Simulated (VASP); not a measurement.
From an unnamed-code input to VASP: AlGaAs₂ (ordered alloy on zincblende lattice)

Unnamed-code input

```yaml
crystal:
  lattice:
    - [2.0066904833, 1.1585632907, 6.5457005965]
    - [-2.0066904833, 1.1585632907, 6.5457005965]
    - [0.0, -2.3171265814, 6.5457005965]
  atoms:
    - { symbol: Al, position: [1.0003262828, 0.0003262828, 0.0003262828] }
    - { symbol: Ga, position: [0.4998281802, 0.4998281802, 0.4998281802] }
    - { symbol: As, position: [0.3747295485, 0.3747295485, 0.3747295485] }
    - { symbol: As, position: [0.8751159884, 0.8751159884, 0.8751159884] }
kpoints:
  mp_grid: { grid: [8, 8, 8] }
  band_path:
    path:
      - [[0.0, 0.0, 0.0], [0.5, 0.0, 0.0], [0.5, 0.1875517395, -0.1875517395]]
      - [[0.8124482605, 0.5, 0.1875517395], [0.5, 0.5, 0.5], [0.0, 0.0, 0.0], [0.3437758698, 0.0, -0.3437758698]]
      - [[0.6562241302, 0.3437758698, 0.0], [0.5, 0.5, 0.0], [0.6562241302, 0.6562241302, 0.1875517395], [0.5, 0.5, 0.5]]
      - [[0.5, 0.0, 0.0], [0.8124482605, 0.3437758698, 0.3437758698]]
    npoints: 10
hamiltonian:
  xc: pbe
scf:
  occupations: { method: fermi_dirac, width: 0.02 }
  n_extra_bands: 5
output:
  forces: true
  stress: true
  eigenvalues: true
```

Question: Write VASP inputs for this cell and level of theory.

Answer: 

INCAR

```
LASPH = .TRUE.
IBRION = -1
SIGMA = 0.02
EDIFF = 1E-7
NELM = 120
LREAL = .FALSE.
GGA = PE
PREC = Accurate
NSW = 0
LCHARG = .TRUE.
LELF = .TRUE.
ISMEAR = -1
NBANDS = 21
ISIF = 2
ENCUT = 520
LWAVE = .FALSE.
```

KPOINTS

```
KPOINTS created by Atomic Simulation Environment
0
Gamma
8 8 8
0 0 0
```

KPOINTS_OPT

```
special points
10
Reciprocal
0.0000000000 0.0000000000 0.0000000000 1
0.5000000000 0.0000000000 0.0000000000 1
0.5000000000 0.1875517395 -0.1875517395 1
0.8124482605 0.5000000000 0.1875517395 1
0.5000000000 0.5000000000 0.5000000000 1
0.3437758698 0.0000000000 -0.3437758698 1
0.6562241302 0.3437758698 0.0000000000 1
0.5000000000 0.5000000000 0.0000000000 1
0.6562241302 0.6562241302 0.1875517395 1
0.8124482605 0.3437758698 0.3437758698 1
```

POSCAR

```
Al Ga As
 1.0000000000000000
     2.0066904833140700    1.1585632907216390    6.5457005964516046
    -2.0066904833140700    1.1585632907216390    6.5457005964516046
    -0.0000000000000000   -2.3171265814432780    6.5457005964516046
 Al  Ga  As
   1   1   2
Cartesian
  2.0066904833140695  1.1585632907216388  6.5521078455118911
 -0.0000000000000001 -0.0000000000000001  9.8151768522511826
  0.0000000000000000 -0.0000000000000000  7.3586022878016095
 -0.0000000000000000 -0.0000000000000002 17.1847417422578452
```

VASP ran with the recommended PBE PAW datasets (26 valence electrons in the cell). Other inputs would serve too.

```
                             unnamed       VASP
gap between bands v and c    0.88 eV    0.88 eV
         least direct gap    0.88 eV    0.88 eV
                 pressure    2.3 GPa    2.5 GPa
            largest force  0.05 eV/Å  0.05 eV/Å
```

Each program uses its own PAW datasets. VASP's cell holds 26 valence electrons and the unnamed code's 46. The unnamed code's stress includes a Pulay correction; VASP's doesn't. The unnamed code solved a whole band path, VASP its corner points and band edges.

Cost: the PBE single point behind this (4 atoms in its input) took 2.9 min of wall time on one MPI rank of Intel Xeon 6975P-C. The command was `mpirun -np 1 vasp_std`. The host was shared with other jobs, which can slow a run.
